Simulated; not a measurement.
# CaTl: reading a single point

```
Ca Tl
1.0
     3.78291    0.00000    0.00000
     0.00000    3.78291    0.00000
     0.00000    0.00000    3.78291
Ca Tl
1 1
Cartesian
  0.0000 0.0000 0.0000
  1.8915 1.8915 1.8915
```

Single point with r2SCAN, no spin polarisation. Cutoff 500 eV, PAW datasets, 9×9×9 Γ-centred k mesh, fermi-dirac filling (width 0.1 eV).

**Formation energy.** -0.51 eV an atom against the elements' usual phases (free molecules for gases, crystals otherwise, with no correction for O₂ or N₂), so it is bound against them; other compounds may still compete. Relaxing would lower it.
**Forces.** The forces vanish by the symmetry of the sites.
**At the Fermi level.** It is a metal, with about 0.93 states/eV a cell as the mean within 0.25 eV of the Fermi level, mostly Tl p (75 %).
**Charges.** Bader charges in e: Ca +1.31, Tl -1.31. In the mean Ca gives up most and Tl takes most.
**Stress.** The pressure is 2.6 GPa (compression positive), so with the atoms held at these fractions the cell would first expand.

Origin: a known structure type with other elements, at an estimated volume, so it need not be a known compound.

The run behind this (2 atoms in its input) needed 8.1 s of wall time on one thread (processor not recorded). The program was a development build.
